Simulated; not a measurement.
SbRu, DFT, PBE, PAW with the program's default frozen-core files, scalar-relativistic, run on 1 thread of Arm Neoverse V2 on a shared host.

The structure comes from a relaxation in the same program, started in the rocksalt type, and has space group Fm-3m. Whether it is a known phase or the ground state wasn't checked.

Command: `dft run input.yaml --threads 1 --pin off --max-ram 2048MiB --backend cpu --events-out ev --progress --plain --runs-dir out`

```yaml
crystal:
  lattice:
    - [0.0, 2.6942462633, 2.6942462633]
    - [2.6942462633, 0.0, 2.6942462633]
    - [2.6942462633, 2.6942462633, 0.0]
  atoms:
    - { symbol: Ru, position: [0.0, 0.0, 0.0] }
    - { symbol: Sb, position: [0.5, 0.5, 0.5] }
kpoints:
  mp_grid: { grid: [17, 17, 17] }
scf:
  occupations: { method: fermi_dirac, width: 0.08 }
hamiltonian:
  xc: pbe
  pseudopotentials: { kind: paw }
output:
  forces: true
  stress: true
  eigenvalues: true
  efg: { contact_densities: true }
```

**Question.** How large is the problem that the program sets up?

**Answer.** 165 irreducible k-points, 749 plane waves at Γ, 20 bands.

**Question.** About how long does it take, and how much memory does it use?

**Answer.** 6.7 s of wall time for 6 SCF iterations, with a peak of 0.44 GiB. Times on shared machines scatter by tens of per cent.

**Question.** And the same cell and mesh by LAPW (all electrons), asked for forces, stress, eigenvalues, on the same hardware?

**Answer.** 58 s, peak memory 0.81 GiB.
